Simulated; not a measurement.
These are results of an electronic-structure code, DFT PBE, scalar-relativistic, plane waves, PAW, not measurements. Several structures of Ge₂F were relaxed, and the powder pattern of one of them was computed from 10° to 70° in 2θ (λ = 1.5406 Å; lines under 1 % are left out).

Cu Kα1 powder pattern (kinematic, no thermal factors).
| 2θ (°) | relative intensity |
| --- | --- |
| 25.43 | 5 |
| 26.27 | 5 |
| 31.63 | 100 |
| 35.03 | 29 |
| 37.48 | 18 |
| 42.11 | 16 |
| 44.31 | 2 |
| 45.84 | 11 |
| 52.24 | 14 |
| 54.05 | 8 |
| 55.89 | 14 |
| 57.20 | 2 |
| 60.65 | 15 |
| 60.71 | 15 |
| 63.99 | 11 |
| 66.05 | 9 |

Task: Which structure gives it?
1. Space group Fmmm (No. 69), orthorhombic, a = 2.877 Å, b = 5.157 Å, c = 13.181 Å. Ge has 2 F at 2.42 Å; F has 4 Ge at 2.42 Å.
2. Space group P4_2/mnm (No. 136), tetragonal, a = 4.795 Å, c = 5.119 Å. Around Ge lies 1 F at 2.02 Å; F has 2 Ge at 2.02 Å.
3. Space group P6/mmm (No. 191), hexagonal, a = 4.364 Å, c = 2.931 Å. Ge is surrounded by 3 Ge at 2.52 Å, 6 F at 2.91 Å and 2 Ge at 2.93 Å; F has 12 Ge at 2.91 Å and 2 F at 2.93 Å (long contacts).
4. Space group P4_2/nmc (No. 137), tetragonal, a = 2.792 Å, c = 12.830 Å. Ge is surrounded by 2 F at 2.38 Å; around F lie 4 Ge at 2.38 Å and 4 F at 2.79 Å.

Result: 2. Its strongest line, at 2θ = 31.63°, has d = λ/(2 sin θ) = 2.827 Å and is the (1 1 1) reflection of the conventional P4_2/mnm cell with a = 4.795 Å, c = 5.119 Å. The others have their strongest lines at 41.4° (1); 41.3° (3); 35.0° (4).

The cells needn't be stable.
